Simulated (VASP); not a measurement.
# TiCo: transport in the constant relaxation-time approximation

TiCo, Pm-3m (no. 221), 2 atoms in the cell. PBEsol, Boltzmann transport, constant relaxation time; PAW potentials Co, Ti_sv (PBE set).

Dense mesh (KPOINTS_ELPH): 43 × 43 × 43.

## Input

INCAR:
```
PREC = Accurate ; ENCUT = 440
EDIFF = 1E-8 ; LREAL = False
LASPH = True ; LWAVE = False
LCHARG = False ; ALGO = Normal
NELM = 100 ; ISMEAR = 1
SIGMA = 0.1 ; GGA = PS
ISPIN = 2 ; MAGMOM = 2 1
LMAXMIX = 4 ; ELPH_MODE = TRANSPORT
ELPH_SCATTERING_APPROX = CRTA ; TRANSPORT_RELAXATION_TIME = 1E-14
ELPH_ISMEAR = -24 ; ELPH_SELFEN_TEMPS = 300 500 700 900
ELPH_SELFEN_CARRIER_DEN = 0.0 ; TRANSPORT_NEDOS = 5001
KPAR = 4 ; ELPH_FERMI_NEDOS = 5001
ELPH_NBANDS = 30
```

KPOINTS:
```
Automatic mesh
0
Gamma
  17 17 17
  0 0 0
```

KPOINTS_ELPH:
```
Automatic mesh
0
Gamma
  43 43 43
  0 0 0
```

POSCAR:
```
TiCo
1.0
    2.9861109900      0.0000000000      0.0000000000
    0.0000000000      2.9861109900      0.0000000000
    0.0000000000      0.0000000000      2.9861109900
Co Ti
1 1
Direct
    0.5000000000      0.5000000000      0.5000000000
    0.0000000000      0.0000000000      0.0000000000
```

Commands:
```
cat potpaw_PBE.64/Co/POTCAR potpaw_PBE.64/Ti_sv/POTCAR > POTCAR
mpirun -np 4 vasp_std > vasp.out
```

## Result

- Conductivity at 300 K (S/m): 5.27e6
- Resistivity at 300 K (uOhm cm): 18.98
- Seebeck coefficient at 300 K (uV/K): -0.6

Transport by temperature:

| T (K) | conductivity (S/m) | Seebeck (uV/K) | electronic heat conductivity (W/(m K)) |
|---|---|---|---|
| 300 | 5.27e+06 | -0.64 | 38.7 |
| 500 | 5.28e+06 | -2.18 | 65.8 |
| 700 | 5.30e+06 | -3.58 | 93.6 |
| 900 | 5.33e+06 | -4.56 | 121 |

Limits: Conductivity and heat conductivity scale with the typed relaxation time, here the same at all temperatures, so the change of scattering with temperature is missing.

VASP 6.6.1 took 375 s on 4 cores (Intel Xeon Platinum 8488C (Sapphire Rapids)), a shared host.
